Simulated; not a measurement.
Steps from a short run of molecular dynamics on a 2×2×1 supercell (16 atoms) of SnO (wurtzite), relaxed with r2SCAN; forces from PBEsol, 3×3×2 mesh, Fermi-Dirac smearing of 0.146 eV, a Langevin thermostat at fixed volume, set at 1700 K. Classical nuclei, no spin polarisation; a few dozen steps show the first response, not equilibrium. The structure comes from a prototype and may be hypothetical.

Cell vectors in Å:
```
 6.5963  0.0000  0.0000
-3.2982  5.7126  0.0000
 0.0000  0.0000  9.2164
```

**Question.** At 4 fs the positions in Å are
```
Sn  -0.013   1.909  -0.071
Sn   1.632   0.946   4.541
O    0.003   1.945   3.581
O    1.635   0.929   8.186
Sn  -1.656   4.745  -0.064
Sn   0.004   3.826   4.561
O   -1.624   4.722   3.503
O   -0.026   3.884   8.112
Sn   3.313   1.908  -0.066
Sn   4.965   0.939   4.530
O    3.345   1.958   3.589
O    4.923   0.895   8.135
Sn   1.648   4.764  -0.054
Sn   3.293   3.804   4.553
O    1.651   4.810   3.444
O    3.299   3.794   8.112
```
What are the forces, and how far does the free energy (smearing included) lie above that of step 0, with the atoms on their sites?

**Answer.** 9.0 meV an atom; forces in eV/Å:
```
Sn  -0.072   0.193   0.220
Sn   0.323  -0.196   0.375
O    0.077  -0.147  -0.713
O    0.007   0.246  -0.495
Sn  -0.138  -0.063   0.473
Sn   0.274   0.416   0.186
O   -0.164   0.176  -0.063
O    0.193  -0.423  -0.205
Sn  -0.135   0.028   0.352
Sn  -0.083  -0.211   0.526
O   -0.313  -0.412  -0.644
O    0.184   0.372  -0.365
Sn   0.004  -0.350   0.277
Sn  -0.100   0.671   0.234
O   -0.009  -0.291   0.098
O   -0.050  -0.010  -0.255
```

**Question.** At 16 fs the positions in Å are
```
Sn  -0.024   1.928  -0.080
Sn   1.589   0.922   4.517
O    0.023   2.052   3.667
O    1.630   0.928   8.351
Sn  -1.687   4.701  -0.056
Sn   0.013   3.869   4.605
O   -1.595   4.656   3.432
O   -0.059   4.057   8.019
Sn   3.349   1.932  -0.062
Sn   4.996   0.909   4.473
O    3.435   2.076   3.746
O    4.842   0.827   8.108
Sn   1.650   4.792  -0.022
Sn   3.270   3.814   4.569
O    1.685   4.883   3.238
O    3.264   3.736   7.987
```
What are the forces, and how far does the free energy (smearing included) lie above that of step 0, with the atoms on their sites?

**Answer.** 70.8 meV an atom; forces in eV/Å:
```
Sn  -0.463   0.550   0.074
Sn   0.760  -0.503   0.539
O    0.059  -0.662  -1.260
O   -0.036   0.325  -0.885
Sn  -0.245  -0.364   0.202
Sn   0.450   1.244  -0.159
O   -0.271   0.427   0.517
O    0.380  -0.872   0.482
Sn  -0.243   0.295   0.285
Sn  -0.011  -0.696   0.672
O   -0.644  -2.116  -1.703
O    0.657   0.900  -0.291
Sn  -0.096  -1.039  -0.301
Sn  -0.198   2.717   0.514
O   -0.128  -0.369   0.889
O    0.028   0.165   0.426
```

**Question.** At 20 fs the positions in Å are
```
Sn  -0.025   1.937  -0.084
Sn   1.579   0.912   4.502
O    0.029   2.083   3.671
O    1.643   0.950   8.395
Sn  -1.699   4.690  -0.051
Sn   0.011   3.887   4.621
O   -1.595   4.653   3.419
O   -0.064   4.100   7.999
Sn   3.356   1.937  -0.058
Sn   5.004   0.895   4.459
O    3.454   2.074   3.754
O    4.823   0.827   8.080
Sn   1.656   4.803  -0.016
Sn   3.264   3.822   4.569
O    1.689   4.895   3.189
O    3.264   3.699   7.922
```
What are the forces, and how far does the free energy (smearing included) lie above that of step 0, with the atoms on their sites?

**Answer.** 84.9 meV an atom; forces in eV/Å:
```
Sn  -0.576   0.586   0.015
Sn   0.815  -0.382   0.535
O    0.034  -0.767  -1.204
O   -0.142   0.108  -0.913
Sn  -0.253  -0.343  -0.071
Sn   0.458   1.199  -0.282
O   -0.275   0.435   0.586
O    0.373  -0.910   0.719
Sn  -0.107   0.436   0.111
Sn   0.012  -0.618   0.570
O   -0.703  -1.952  -1.552
O    0.747   0.822  -0.058
Sn  -0.101  -1.018  -0.641
Sn  -0.211   2.475   0.325
O   -0.116  -0.340   1.037
O    0.046   0.269   0.823
```

The PBEsol dynamics run behind this (16 atoms in its input) took 5.4 min on 4 threads (processor not recorded). The command was `dft run input.yaml --threads 4 --pin off --max-ram 3686MiB --backend cpu --events-out ev --progress --plain --runs-dir out`. The program was a development build.
